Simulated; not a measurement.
**Y started on a Mg site in rocksalt MgO, 64 atoms, charge −1**

Theory: DFT, PBEsol, PAW, plane waves.

Command:

```sh
dft run in.yaml --threads 8 --pin off --max-ram 118750MiB --runs-dir r --events-out ev --progress --plain --backend cuda --devices 0, --max-vram 170GiB
```

The input less its lattice and atoms:

```yaml
crystal:
  symmetry: { detect: false }
kpoints:
  mp_grid: { grid: [1, 1, 1], shift: [0.25, 0.25, 0.25] }
hamiltonian:
  xc: pbesol
total_charge: -1
scf:
  occupations: { method: fermi_dirac, width: 0.01 }
relax:
  f_tol: 0.03
  max_steps: 80
  escape_saddle: false
  adjacent_minimum: "off"
output:
  forces: true
  eigenvalues: true
  populations: true
  charged_corrections: { epsilon: 9.8 }
```

Start:

```
O Mg Y
1.0
     8.42881    0.00000    0.00000
     0.00000    8.42881    0.00000
     0.00000    0.00000    8.42881
O Mg Y
32 31 1
Direct
  0.24824 0.00127 0.99815
  0.25172 0.99949 0.50417
  0.25236 0.49983 0.99722
  0.24667 0.49965 0.49696
  0.75184 0.99832 0.00008
  0.74875 0.00036 0.50095
  0.74804 0.50200 0.99803
  0.75187 0.50071 0.49735
  0.00158 0.24793 0.99968
  0.00036 0.24764 0.49727
  0.99946 0.75497 0.00152
  0.99967 0.75201 0.49566
  0.50370 0.24892 0.00032
  0.49715 0.24419 0.49813
  0.50040 0.74830 0.00311
  0.50034 0.74946 0.49823
  0.00005 0.99698 0.25399
  0.99751 0.99737 0.75104
  0.99970 0.49875 0.25082
  0.00075 0.49982 0.74400
  0.49629 0.00137 0.25253
  0.49935 0.00110 0.75246
  0.49667 0.50527 0.24790
  0.50199 0.50117 0.74875
  0.25059 0.24896 0.24854
  0.24782 0.24517 0.74774
  0.25001 0.75214 0.25458
  0.25082 0.74991 0.75092
  0.75353 0.24905 0.25109
  0.75239 0.25009 0.74756
  0.74988 0.75164 0.24746
  0.75266 0.74989 0.75159
  0.00394 0.99947 0.00008
  0.00260 0.00289 0.49995
  0.99720 0.49966 0.99853
  0.99878 0.50074 0.49970
  0.50269 0.99912 0.99852
  0.49763 0.00011 0.49999
  0.50151 0.49468 0.99953
  0.24929 0.24933 0.99353
  0.25300 0.24599 0.50060
  0.24932 0.74545 0.00205
  0.24772 0.74761 0.50036
  0.74738 0.24721 0.99849
  0.75256 0.25002 0.49966
  0.75053 0.74625 0.99956
  0.74960 0.74973 0.49822
  0.25218 0.00078 0.25131
  0.25116 0.00007 0.74864
  0.25086 0.49301 0.25030
  0.25249 0.49744 0.74936
  0.74988 0.99584 0.24503
  0.75068 0.99924 0.74935
  0.75348 0.50051 0.25074
  0.75242 0.49825 0.74852
  0.99669 0.25179 0.25501
  0.00130 0.24695 0.75048
  0.99921 0.74888 0.25333
  0.99942 0.74611 0.74830
  0.50060 0.24950 0.24865
  0.50074 0.25222 0.74791
  0.49858 0.75022 0.25069
  0.50330 0.74845 0.75107
  0.50055 0.50135 0.49952
```

Steps:

```
 step  energy less the first (eV)  largest force component (eV/Å)
start                       0.000                           1.502
    1                      -0.741                           0.627
    2                      -1.071                           0.060
    3                      -1.072                           0.056
    4                      -1.074                           0.023
```

A structure on the way, about -0.74 eV from the start:

```xyz
64
Lattice="8.4288 0.0000 0.0000 0.0000 8.4288 0.0000 0.0000 0.0000 8.4288" Properties=species:S:1:pos:R:3 pbc="T T T"
O     2.0917    0.0066    8.4114
O     2.1211    0.0018    4.2354
O     2.1248    4.2107    8.4179
O     2.0552    4.2192    4.2020
O     6.3203    8.4240    0.0054
O     6.3101    8.4220    4.2244
O     6.3141    4.2288    8.4202
O     6.3813    4.2120    4.1961
O     0.0070    2.0911    8.4187
O     0.0041    2.0855    4.1905
O     0.0004    6.3361    0.0088
O     0.0005    6.3215    4.1873
O     4.2400    2.1099    0.0109
O     4.1927    2.0409    4.2158
O     4.2179    6.3165    0.0048
O     4.2232    6.3636    4.1900
O     0.0059    8.4126    2.1236
O     8.4170    8.4220    6.3139
O     0.0005    4.2067    2.1192
O     8.4248    4.2232    6.2904
O     4.1950    8.4287    2.1168
O     4.2159    8.4219    6.3293
O     4.1941    4.2419    2.0530
O     4.2158    4.2060    6.3625
O     2.1152    2.1056    2.1131
O     2.0952    2.0850    6.3174
O     2.1167    6.3321    2.1224
O     2.1094    6.3178    6.3067
O     6.3395    2.1063    2.1170
O     6.3318    2.1105    6.3044
O     6.3237    6.3278    2.0981
O     6.3274    6.3135    6.3286
Mg    0.0216    8.4142    8.4197
Mg    0.0138    0.0092    4.2009
Mg    8.4155    4.2021    8.4286
Mg    0.0040    4.2114    4.2210
Mg    4.2211    8.4249    8.4099
Mg    4.2037    0.0043    4.2070
Mg    4.2274    4.1891    0.0038
Mg    2.0945    2.0948    8.4034
Mg    2.1072    2.0664    4.2271
Mg    2.1040    6.2941    8.4259
Mg    2.0741    6.3326    4.1997
Mg    6.3089    2.0875    8.4216
Mg    6.3591    2.0717    4.2120
Mg    6.3284    6.3025    8.4279
Mg    6.3460    6.3415    4.2045
Mg    2.1224    0.0041    2.1020
Mg    2.1174    8.4267    6.3110
Mg    2.0948    4.1691    2.0954
Mg    2.0891    4.2057    6.3471
Mg    6.3310    8.4006    2.0784
Mg    6.3342    8.4194    6.3188
Mg    6.3679    4.2170    2.0921
Mg    6.3511    4.2002    6.3374
Mg    8.4070    2.1129    2.1302
Mg    0.0054    2.0909    6.3226
Mg    0.0051    6.3224    2.1265
Mg    8.4197    6.3109    6.3135
Mg    4.2173    2.0719    2.0893
Mg    4.2212    2.0823    6.3384
Mg    4.2073    6.3350    2.0747
Mg    4.2267    6.3230    6.3427
Y     4.2201    4.2183    4.2068
```

End:

```xyz
64
Lattice="8.4288 0.0000 0.0000 0.0000 8.4288 0.0000 0.0000 0.0000 8.4288" Properties=species:S:1:pos:R:3 pbc="T T T"
O     2.1098    8.4225    8.4249
O     2.1015    8.4248    4.2103
O     2.1014    4.2078    8.4272
O     2.0319    4.2180    4.2210
O     6.3241    8.4227    8.4261
O     6.3324    8.4203    4.2119
O     6.3325    4.2086    8.4238
O     6.4019    4.1983    4.2011
O     0.0024    2.1010    8.4252
O     0.0048    2.0927    4.2106
O     0.0027    6.3153    8.4258
O     0.0004    6.3236    4.2116
O     4.2166    2.0927    8.4275
O     4.2269    2.0232    4.2209
O     4.2173    6.3236    8.4235
O     4.2070    6.3931    4.2013
O     0.0020    8.4223    2.1039
O     0.0031    8.4228    6.3183
O     0.0042    4.2077    2.0955
O     0.0009    4.2087    6.3267
O     4.2161    8.4245    2.0955
O     4.2177    8.4205    6.3267
O     4.2270    4.2179    2.0261
O     4.2070    4.1984    6.3961
O     2.1097    2.1014    2.1036
O     2.1134    2.1042    6.3124
O     2.1114    6.3107    2.1057
O     2.1153    6.3128    6.3152
O     6.3187    2.1035    2.1070
O     6.3225    2.1056    6.3165
O     6.3206    6.3122    2.1098
O     6.3243    6.3150    6.3186
Mg    0.0025    8.4226    8.4255
Mg    0.0026    8.4226    4.2111
Mg    0.0026    4.2082    8.4256
Mg    0.0026    4.2082    4.2110
Mg    4.2170    8.4226    8.4255
Mg    4.2170    8.4226    4.2111
Mg    4.2169    4.2082    8.4255
Mg    2.1007    2.0918    8.4228
Mg    2.0596    2.0507    4.2078
Mg    2.1011    6.3241    8.4248
Mg    2.0571    6.3681    4.2102
Mg    6.3328    2.0923    8.4262
Mg    6.3768    2.0483    4.2119
Mg    6.3333    6.3244    8.4282
Mg    6.3744    6.3655    4.2143
Mg    2.1002    8.4208    2.0943
Mg    2.1016    8.4229    6.3264
Mg    2.0585    4.2063    2.0527
Mg    2.0580    4.2086    6.3701
Mg    6.3323    8.4223    2.0957
Mg    6.3338    8.4243    6.3279
Mg    6.3759    4.2077    2.0521
Mg    6.3754    4.2101    6.3695
Mg    0.0002    2.0917    2.0947
Mg    0.0035    2.0925    6.3268
Mg    0.0016    6.3239    2.0954
Mg    0.0049    6.3246    6.3275
Mg    4.2140    2.0504    2.0534
Mg    4.2183    2.0486    6.3707
Mg    4.2157    6.3677    2.0515
Mg    4.2199    6.3659    6.3687
Y     4.2169    4.2082    4.2111
```

Self-consistency was reached.

Time: 4.4 s of wall time on one NVIDIA GB200 with 8 processor threads, on a host shared with other runs; peak host memory 1.8 GiB.

**Question.** How much energy did the relaxation gain, and which atom moved most?

**Answer.** 1.07 eV in 4 steps, from a start with small random displacements; atom 61 (Mg) moved 0.10 Å, the median atom 0.04 Å (drift of the whole cell removed).

The one k point has no symmetry partners, which can distort the end along one axis.
